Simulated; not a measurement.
Computed with an electronic-structure code, DFT PBE, scalar-relativistic, plane waves, PAW. All cells share a 420 eV cutoff and Γ-centred k meshes spaced about 0.3 Å⁻¹ or finer (0.25 for metals, 2π included). No spin polarisation.

Relaxed forms of SrHf2O5:

Cell 1.

```
Sr Hf O
1.0
     1.98495   -5.53908    0.00000
     1.98495    5.53908    0.00000
     0.00000    0.00000   11.36060
Sr Hf O
2 4 10
Direct
  0.19128 0.80872 0.25000
  0.80872 0.19128 0.75000
  0.87013 0.12987 0.06393
  0.87013 0.12987 0.43607
  0.12987 0.87013 0.93607
  0.12987 0.87013 0.56393
  0.04510 0.95490 0.10072
  0.04510 0.95490 0.39928
  0.30959 0.69041 0.44601
  0.30959 0.69041 0.05399
  0.95490 0.04510 0.89928
  0.95490 0.04510 0.60072
  0.69041 0.30959 0.94601
  0.69041 0.30959 0.55399
  0.18128 0.81872 0.75000
  0.81872 0.18128 0.25000
```

Cell 2.

```
Sr Hf O
1.0
     5.78720   -1.96003    0.00000
     5.78720    1.96003    0.00000
    -0.13368    0.00000    5.93850
Sr Hf O
1 2 5
Direct
  0.06479 0.06479 0.97355
  0.64158 0.64158 0.50958
  0.36976 0.36976 0.41408
  0.17252 0.17252 0.41846
  0.68784 0.68784 0.82186
  0.82017 0.82017 0.38159
  0.50599 0.50599 0.22300
  0.47408 0.47408 0.67252
```

Cell 3.

```
Sr Hf O
1.0
     3.91176    0.00000    0.00000
     0.00000   12.32240    0.00000
     0.00000    0.00000    5.05397
Sr Hf O
2 4 10
Direct
  0.50000 0.00000 0.83791
  0.00000 0.50000 0.16209
  0.50000 0.65580 0.63740
  0.50000 0.34420 0.63740
  0.00000 0.15580 0.36260
  0.00000 0.84420 0.36260
  0.50000 0.62867 0.00512
  0.50000 0.37133 0.00512
  0.50000 0.50000 0.51090
  0.00000 0.32469 0.50441
  0.00000 0.67531 0.50441
  0.00000 0.12867 0.99488
  0.00000 0.87133 0.99488
  0.00000 0.00000 0.48910
  0.50000 0.82469 0.49559
  0.50000 0.17531 0.49559
```

Problem. How do gap and energy differ between these forms?

Solution. Gaps on the mesh: 4.52 eV for cell 1, 4.17 eV for cell 3, 3.58 eV for cell 2. Lowest in energy is cell 1; cell 3 lies 40 meV/atom higher and cell 2 lies 104 meV/atom higher. The lowest form also has the widest gap. Counting O atoms around Hf and Sr (those within 1.25 times the shortest such distance or 1.15 times the sum of covalent radii; a plus sign parts nearer from farther groups; a slash parts the counts of unlike sites): cell 1 (Cmcm, 15.6 Å³/atom) has Sr 6, Hf 5+1; cell 2 (Cm, 16.8 Å³/atom) has Sr 4+3, Hf 4+1/6; cell 3 (Pmmn, 15.2 Å³/atom) has Sr 8, Hf 5.

Gaps are read on each cell's k mesh and can be smaller between its points; Kohn–Sham gaps at this level usually fall short of measured ones. These runs have no spin–orbit coupling, which can matter for Hf. With atoms moved at random, cell 1 and cell 3 came back. Cell 2 had no clear such test and can be a saddle point. Some structure types and database cells were kept out of the candidates from the start, so a known form may be missing.

Wall time of the runs, where recorded: PBE cell relaxation (3 runs, 8 to 16 atoms), 1.8 to 4 min each on one thread; PBE phonon run, 29 min on 3 threads. They ran on AMD EPYC 9R45 (Zen 5). Launch command of the longest: `dft run input.yaml --threads 3 --pin off --max-ram 7680MiB --backend cpu --events-out ev --progress --plain --runs-dir out`. The times give a sense of scale, and aren't a controlled comparison. The hosts were shared, so the times are rough. The program was a development build.
